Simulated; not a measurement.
## Br on a Te site in LaTe

All numbers are calculated (r2SCAN, no spin polarisation, no spin-orbit coupling; PAW set soft_2, 500 eV, k-mesh 2×2×2 shifted by half a step), not measured.

The relaxed host crystal (no gap at this level of theory):

```xyz
2
Lattice="0.0000 3.2486 3.2486 3.2486 0.0000 3.2486 3.2486 3.2486 0.0000" Properties=species:S:1:pos:R:3 pbc="T T T"
La    3.2486    3.2486    3.2486
Te    0.0000    0.0000    0.0000
```

Supercell of 32 atoms, rows of the matrix [[1,-3,1],[1,1,1],[-3,1,1]] times the cell vectors; Br on a Te site at (0.000, 0.000, 0.000) in fractions of the cell above. Atoms are relaxed at the host's cell.

Distances from the Br atom (Å), by shell of the perfect crystal:

```csv
shell,perfect crystal,"relaxed, charge 0"
6 La,3.25,3.25
```

```tsv
charge	gap of the cell on the mesh (eV)
0	0.00
```

Formation energy of the neutral defect: 0.57 eV, taking atoms from and to the elements' standard states (no corrections for gases), so it belongs to those chemical potentials alone.

Relaxed cell at charge 0:

```
LaTe Br_Te charge 0
1.0
    -6.4972    6.4972   -6.4972
     6.4972    6.4972    6.4972
     6.4972   -6.4972   -6.4972
La Br Te
16 1 15
Direct
  0.2500 0.5000 0.7500
  0.0000 0.7500 0.7500
  0.5000 0.5000 0.5000
  0.7500 0.0000 0.7500
  0.2500 0.7500 0.5000
  0.5000 0.2500 0.7500
  0.0000 0.0000 0.5000
  0.7500 0.5000 0.2500
  0.5000 0.7500 0.2500
  0.7500 0.2500 0.5000
  0.0000 0.5000 0.0000
  0.2500 0.0000 0.2500
  0.0000 0.2500 0.2500
  0.7500 0.7500 0.0000
  0.5000 0.0000 0.0000
  0.2500 0.2500 0.0000
  0.2500 0.7500 0.0000
  0.0000 0.0000 0.0000
  0.5000 0.7500 0.7500
  0.7500 0.2500 0.0000
  0.2500 0.0000 0.7500
  0.5000 0.5000 0.0000
  0.0000 0.2500 0.7500
  0.7500 0.7500 0.5000
  0.5000 0.0000 0.5000
  0.7500 0.5000 0.7500
  0.0000 0.7500 0.2500
  0.2500 0.2500 0.5000
  0.0000 0.5000 0.5000
  0.7500 0.0000 0.2500
  0.5000 0.2500 0.2500
  0.2500 0.5000 0.2500
```

Caveats: small supercell, so energies and levels can be off by tenths of an eV; the atoms kept the symmetry of the start, so a distorted state could lie lower.

Wall time of the runs, where recorded: r2SCAN cell relaxation (2 atoms), 4.3 s; r2SCAN single point (32 atoms), 22 s; r2SCAN relaxation (32 atoms), 47 s. They ran on 8 threads of Arm Neoverse V1. Launch command: `dft run input.yaml --threads 8 --pin off --max-ram 14336MiB --backend cpu --events-out ev --progress --plain --runs-dir out`. This isn't a like-for-like benchmark. The machines were shared, so the times are rough. The program was a development build.
